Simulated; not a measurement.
The calculation used an electronic-structure code, DFT PBE, scalar-relativistic, plane waves, PAW. Cutoff 420 eV, Γ-centred meshes of about 0.25 Å⁻¹ or finer for metals and 0.3 Å⁻¹ for insulators (2π included), Gaussian smearing. No spin polarisation.

This relaxed NbAl2N3 cell comes from a structure search over trial cells.

```
Al Nb N
1.0
     2.90381    0.00000    0.00000
    -1.45190    2.51477    0.00000
     0.00000    0.00000    7.59012
Al Nb N
2 1 3
Direct
  0.66667 0.33333 0.65513
  0.33333 0.66667 0.34487
  0.00000 0.00000 0.00000
  0.66667 0.33333 0.19599
  0.33333 0.66667 0.80401
  0.00000 0.00000 0.50000
```

Question: Is this structure dynamically stable?

Answer: As far as tested, yes. The phonons on a 3×3×1 q mesh of the computed 6-atom cell show no imaginary mode. (Phonon run: 12×12×4 k mesh, Gaussian smearing of 0.10 eV.) After random moves of the atoms it relaxes back. The optical modes at Γ run from 196 to 763 cm⁻¹. Al has 6 N at 2.02–2.05 Å, 9 Al at 2.89–2.90 Å and 3 Nb at 3.11 Å; Nb is surrounded by 6 N at 2.24 Å, 6 Nb at 2.90 Å and 6 Al at 3.11 Å; N on a site of symmetry 3m is surrounded by 3 Al at 2.02 Å and 3 Nb at 2.24 Å; N on a site of symmetry -3m has 6 Al at 2.05 Å.

Phonons of metals hang on the k mesh and the smearing.

Wall times, where recorded: PBE cell relaxation (6 atoms), 26 s on one thread; PBE phonon run, 7.6 min on 3 threads. They ran on AMD EPYC (Zen 3). Each time covers all that its run computed. The hosts were shared, so the times are rough. The program was a development build.
